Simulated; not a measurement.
All cells below were computed with r2SCAN (plane-wave PAW, no spin polarisation, atoms fixed as given).

Task: Which of them gave these results: no gap, pressure -0.5 GPa, largest force 0.61 eV/Å, largest positive Bader charge +0.73 e?
A.
RbGaH2 (500 eV, 5×5×6 mesh on the cell that ran, as a rule the primitive one, fermi-dirac 0.1 eV)
Space group C2/c (No. 15). a = 6.681 Å, b = 10.989 Å, c = 5.311 Å, α = 90.00°, β = 113.00°, γ = 90.00°
```tsv
atom	site	symmetry	x	y	z
Ga	4e	2	0.5000	0.4967	0.2500
Rb	4e	2	0.5000	0.8547	0.2500
H	8f	1	0.1800	0.1000	0.0920
```
B.
Ta3Au (500 eV, 7×7×7 mesh on the cell that ran, as a rule the primitive one, fermi-dirac 0.1 eV)
```
Ta Au
1.0
     5.26092    0.00000    0.00000
     0.00000    5.26092    0.00000
     0.00000    0.00000    5.26092
Ta Au
6 2
Direct
  0.25000 0.00000 0.50000
  0.50000 0.75000 0.00000
  0.75000 0.00000 0.50000
  0.50000 0.25000 0.00000
  0.00000 0.50000 0.75000
  0.00000 0.50000 0.25000
  0.00000 0.00000 0.00000
  0.50000 0.50000 0.50000
```
C.
CdAu (500 eV, 6×6×6 mesh on the cell that ran, as a rule the primitive one, fermi-dirac 0.0471 eV)
```cif
data_structure
_symmetry_space_group_name_H-M 'P2_13'
_symmetry_Int_Tables_number 198
_cell_length_a 5.5225
_cell_length_b 5.5225
_cell_length_c 5.5225
_cell_angle_alpha 90.000
_cell_angle_beta 90.000
_cell_angle_gamma 90.000
_cell_volume 168.42
loop_
_atom_site_label
_atom_site_type_symbol
_atom_site_symmetry_multiplicity
_atom_site_Wyckoff_symbol
_atom_site_fract_x
_atom_site_fract_y
_atom_site_fract_z
_atom_site_occupancy
Au1 Au 4 a 0.15000 0.15000 0.15000 1
Cd1 Cd 4 a 0.84400 0.84400 0.84400 1
```

Result: A. The others gave CdAu: no gap, -6.9 GPa; Ta3Au: no gap, -6.0 GPa.

Origins: RbGaH2, a known structure type with other elements, at an estimated volume; CdAu, a known structure type with other elements, at an estimated volume; Ta3Au, a known structure type with other elements, at an estimated volume. Caveats for one or more cells: many states at the Fermi level without spin polarisation, so a magnetic state may lie lower.

Time and hardware: 3 timed runs behind this (inputs of 8 atoms) took 97 s to 3.9 min of wall time each, on one thread (processor not recorded). The program was a development build.
